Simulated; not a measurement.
What DFT gives for CaAlGe

```
Ca Ge Al
1.0
     7.45754    0.00000    0.00000
     0.00000    4.41674    0.00000
     0.00000    0.00000    8.29526
Ca Ge Al
4 4 4
Direct
  0.01945 0.25000 0.68077
  0.48055 0.75000 0.18077
  0.51945 0.25000 0.81923
  0.98055 0.75000 0.31923
  0.27073 0.25000 0.38565
  0.22927 0.75000 0.88565
  0.77073 0.25000 0.11435
  0.72927 0.75000 0.61435
  0.14423 0.25000 0.06378
  0.35577 0.75000 0.56378
  0.64423 0.25000 0.43622
  0.85577 0.75000 0.93622
```

Single point with r2SCAN, no spin polarisation. Cutoff 500 eV, PAW datasets, 5×8×4 Γ-centred k mesh, fermi-dirac filling (width 0.1 eV).

Stress: The pressure is -3.2 GPa (compression positive), so with the atoms held at these fractions the cell would first shrink. The principal stresses -5.9, -4.8, 1.0 GPa differ, so its shape would change too.
Charges: Bader charges in e: Ca +1.33, Al +0.57, Ge -1.91. In the mean Ca gives up most and Ge takes most.
Electronic structure: It is a metal, with about 4.9 states/eV a cell as the mean within 0.25 eV of the Fermi level.
Forces: The largest is on Ge5 (and as large on other atoms): 0.57 eV/Å, components (0.51, 0.00, 0.25). It makes 64° with the line to a nearest neighbour, Al10 at 2.73 Å.
Formation energy: -0.44 eV an atom against the elements' usual phases (free molecules for gases, crystals otherwise, with no correction for O₂ or N₂), so it is bound against them; other compounds may still compete. Relaxing would lower it.

Origin: a known structure type with other elements, at an estimated volume, so it need not be a known compound.

The run behind this (12 atoms in its input) needed 4.4 min of wall time on one thread (processor not recorded). The program was a development build.
